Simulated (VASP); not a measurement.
# VASP 6.6.1 run: HgS

INCAR

```
SIGMA = 0.02
IBRION = -1
PREC = Accurate
EDIFF = 1E-7
LREAL = .FALSE.
LWAVE = .FALSE.
MAGMOM = 3 -3
NBANDS = 16
NSW = 0
ISIF = 2
GGA = PS
LCHARG = .FALSE.
NELM = 120
ISPIN = 2
ISMEAR = -1
ENCUT = 520
LASPH = .TRUE.
```

KPOINTS

```
KPOINTS created by Atomic Simulation Environment
0
Monkhorst-Pack
8 8 8
0 0 0
```

POSCAR

```
Hg S
 1.0000000000000000
    -0.0000000000000000    2.9651863022279592    2.9651863022279592
     2.9651863022279592    0.0000000000000000    2.9651863022279592
     2.9651863022279592    2.9651863022279592    0.0000000000000000
 Hg  S
   1   1
Cartesian
  0.0000000000000000 -0.0000000000000000  0.0000000000000000
  1.4825931511139794  1.4825931511139794  1.4825931511139794
```

The recommended PBE PAW datasets give the neutral cell 18 valence electrons.

Command

```
mpirun -np 1 vasp_std
```

OSZICAR

```
N       E                     dE             d eps       ncg     rms          rms(c)
DAV:   1     0.113747517347E+03    0.11375E+03   -0.87918E+03  3888   0.102E+03
DAV:   2     0.107387008688E+01   -0.11267E+03   -0.10450E+03  4592   0.244E+02
DAV:   3    -0.315628712147E+01   -0.42302E+01   -0.42181E+01  4912   0.484E+01
DAV:   4    -0.318371232842E+01   -0.27425E-01   -0.27422E-01  4744   0.399E+00
DAV:   5    -0.318408244550E+01   -0.37012E-03   -0.37011E-03  4920   0.448E-01    0.162E+01
DAV:   6    -0.522096320342E+01   -0.20369E+01   -0.15255E+00  5480   0.154E+01    0.809E+00
DAV:   7    -0.528573628912E+01   -0.64773E-01   -0.39502E-01  4640   0.491E+00    0.498E+00
DAV:   8    -0.528122374052E+01    0.45125E-02   -0.32373E-02  4920   0.139E+00    0.225E+00
DAV:   9    -0.527387801677E+01    0.73457E-02   -0.55986E-03  4456   0.886E-01    0.260E-01
DAV:  10    -0.527452892641E+01   -0.65091E-03   -0.17017E-03  4488   0.377E-01    0.165E-01
DAV:  11    -0.527444860224E+01    0.80324E-04   -0.13320E-04  4600   0.130E-01    0.695E-02
DAV:  12    -0.527443298518E+01    0.15617E-04   -0.19699E-05  4792   0.476E-02    0.329E-02
DAV:  13    -0.527444034001E+01   -0.73548E-05   -0.99055E-06  4592   0.257E-02    0.110E-02
DAV:  14    -0.527444117344E+01   -0.83343E-06   -0.17094E-06  4680   0.130E-02    0.681E-03
DAV:  15    -0.527444099017E+01    0.18327E-06   -0.16349E-07  4488   0.414E-03    0.102E-03
DAV:  16    -0.527444102889E+01   -0.38713E-07   -0.47248E-08  3672   0.140E-03
   1 F= -.52744410E+01 E0= -.52744405E+01  d E =-.998737E-06  mag=    -0.0000
```

It converged. Results: pressure -1.2 GPa; magnetic moment of the cell 0.00 μB.

The shifted mesh misses Γ, so a band edge there is missed.

On sound settings PBEsol gives a gap of 0.00 eV on its mesh and a pressure of -1.2 GPa for the intended cell.

The run took about 32 s on one core of a shared host (Intel Xeon 6975P-C) and held 0.25 GiB at most.
